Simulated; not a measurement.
Input and command of a plane-wave DFT calculation:

```yaml
crystal:
  lattice:
    - [4.6733661132, 0.0, 0.0]
    - [-2.3366830566, 4.0472537752, 0.0]
    - [0.0, 0.0, 2.8111965279]
  atoms:
    - { symbol: As, position: [0.3333333333, 0.6666666667, 0.5] }
    - { symbol: As, position: [0.6666666667, 0.3333333333, 0.5] }
    - { symbol: Pt, position: [0.0, 0.0, 0.0] }
basis:
  ecutwfc: 420
kpoints:
  mp_grid: { grid: [12, 12, 16] }
hamiltonian:
  xc: pbe
scf:
  occupations: { method: gaussian, width: 0.1 }
output:
  forces: true
  stress: true
  eigenvalues: true
relax:
  adjacent_minimum: "off"
  f_tol: 0.01
  max_steps: 80
  cell: { stress_tol: 0.05 }
```

```bash
dft run input.yaml --threads 1 --pin off --max-ram 2560MiB --backend cpu --events-out ev --progress --plain --runs-dir out
```

Processor: Arm Neoverse V1, 1 thread, on a host shared with other jobs.

Task: Estimate time, memory and problem size.

Result: About 73 s on 1 thread of Arm Neoverse V1, on a shared host, peak memory 0.48 GiB. It solves 29 bands at 171 k points (the mesh reduced by the symmetry that the task leaves, which can be less than the crystal's) with about 1071 plane waves (on the last cell), in 32 SCF iterations over 5 ionic steps.
